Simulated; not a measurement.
Formation energy of CsCl-type TlBr

The computed numbers are results of r²SCAN, scalar-relativistic (no spin polarisation) in a plane-wave PAW code at 500 eV, 6×6×6 k-mesh, Gaussian smearing of 0.05 eV. The datasets are the program's generated set soft_2.

The start was a prototype's sites filled with these elements; the Crystallography Open Database holds the compound in this structure.

It takes space group Pm-3m (No. 221, cubic). Conventional cell: a = 3.996 Å, b = 3.996 Å, c = 3.996 Å, α = 90.00°, β = 90.00°, γ = 90.00°. Tl (site symmetry m-3m) has 8 Br at 3.46 Å as nearest neighbours. Br (site symmetry m-3m) is surrounded by 8 Tl at 3.46 Å. (Shells end 15 % past the nearest neighbour.)

The elements were computed in their standard states with the same datasets, cutoff and functional. Total energies depend on the potentials used, so only differences within one code and one set of settings carry meaning.

Energy of the relaxed cell (2 atoms, smearing extrapolated to zero): -14253.386 eV. Elements, in eV/atom: Tl -11458.584, Br -2792.859.

Q: What is the formation energy?

A: [-14253.386 − (1 × -11458.584 + 1 × -2792.859)] / 2 = -0.97 eV/atom, or -94 kJ per mole of atoms.

The value is for 0 K, without zero-point energy. Uncorrected semilocal values for oxides, chalcogenides and halides often miss by tenths of an eV an atom. A negative value shows stability against the elements alone, not against other compounds or structures.

Bader charges against formal ones: Tl +0.69 (+1), Br −0.69 (−1). The cations give up 69 % of the formal charge; Bader charges stay under formal ones because the anions' density reaches into the cations' basins.

 Spin–orbit coupling, which matters for such heavy elements, is left out.

Timing: a run of the r2SCAN single point behind this (2 atoms in its input) took 4.6 s of wall time on 4 threads of Intel Xeon Platinum 8488C (Sapphire Rapids), with a peak memory of 0.47 GiB. Command: `dft run input.yaml --threads 4 --pin off --max-ram 7168MiB --backend cpu --events-out ev --progress --plain --runs-dir out`. The host was shared, and the program was a development build.
